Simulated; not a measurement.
**Two states of CaCrF6**

```
Cr Ca F
1.0
     2.77782    4.79300    0.00615
    -2.76456    4.78534    0.02026
    -0.01689   -3.17930    4.84598
Cr Ca F
1 1 6
Direct
  0.98005 0.01296 0.99146
  0.52092 0.48813 0.50987
  0.22383 0.63732 0.75948
  0.94372 0.23135 0.78334
  0.62455 0.91680 0.74889
  0.76768 0.37165 0.21107
  0.07631 0.79870 0.23333
  0.38592 0.05068 0.22069
```

Level: r2SCAN; 500 eV; 4×4×4 Γ-centred mesh; fermi-dirac occupations (width 0.1 eV); the program, fixed geometry.

State A: no moments (no spin polarisation). State B: Cr1 up (collinear spin).

Question: Which state is lower, and how do they differ?

Answer: State B is lower by 215.2 meV an atom at zero smearing; in free energy at this smearing B lies -193.5 meV an atom from A.

```tsv
state	free energy (meV/atom)	largest moment in a small sphere (μB)	net moment (μB/cell)	gap on mesh (eV)	pressure (GPa)	largest force (eV/Å)
A	193.5	0.00	0.00	metal	-15.0	2.40
B	0.0	1.81	2.00	0.55	-14.4	2.28
```

Origin: a strained cell with displaced atoms, so it need not be a known compound. Caveats: atoms or cell far from equilibrium; the Fermi level lies in a narrow band between gaps, which spin or distortion may split; the k mesh is coarse if the cell is a metal.

Of two timed runs behind this (inputs of 8 atoms), the shorter took 25 s of wall time and the longer 1.8 min, on one thread (processor not recorded). The program was a development build.
